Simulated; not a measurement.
The calculation used DFT PBE, scalar-relativistic, plane waves, PAW, and for the lanthanide a 4f-in-core norm-conserving potential. All cells share a 690 eV cutoff and Γ-centred k meshes spaced at most about 0.3 Å⁻¹ (about 0.25 or finer for metals, 2π included). No spin polarisation.

All energies are static (0 K, no zero-point motion).

Task: Which of these relaxed structures of Ho₃Ge₂F is the lowest in energy?
1. Space group P4mm (No. 99), tetragonal, a = 3.955 Å, c = 8.747 Å. Ho on its first site has 1 Ge at 2.80 Å, 4 Ge at 3.00 Å and 1 Ho at 3.05 Å; around Ho on its second site lie 1 Ge at 2.90 Å, 4 F at 2.92 Å, 1 Ho at 3.05 Å and 4 Ge at 3.42 Å; Ge on its first site is surrounded by 6 Ho at 2.80–2.90 Å; F is surrounded by 1 Ho at 2.14 Å, 1 Ge at 2.82 Å and 4 Ho at 2.92 Å; 2 more sites not described.
2. Space group P-3m1 (No. 164), trigonal, a = 4.169 Å, c = 8.909 Å. Around Ho on a site of symmetry 3m lie 3 F at 2.76 Å and 3 Ge at 2.80 Å; Ho on a site of symmetry -3m is surrounded by 6 Ge at 2.94 Å; Ge has 6 Ho at 2.80–2.94 Å; F has 6 Ho at 2.76 Å.
3. Space group R-3m (No. 166), trigonal, a = 4.313 Å, c = 30.899 Å. Around Ho on a site of symmetry -3m lie 6 Ge at 3.01 Å; Ho on a site of symmetry 3m has 1 F at 2.16 Å and 3 Ge at 2.81 Å; around Ge lie 3 Ho at 2.81 Å and 3 Ho at 3.01 Å; F has 2 Ho at 2.16 Å.

Result: 3. The next of these, cell 2, lies 103 meV/atom higher. Counting Ge or Ho atoms around F (for each partner element, those within 1.25 times its shortest distance or 1.15 times the sum of covalent radii, where it is the nearest in units of that sum or under 1.3): cell 3 has F 2; cell 2 has F 6; cell 1 has F 1. All come from invented guesses.

Cells relaxed within their symmetry can be saddle points. Some types were kept out of the candidates beforehand, so the set may lack a known form.

The lanthanide is trivalent by construction, without f bands, f moments or other valences.
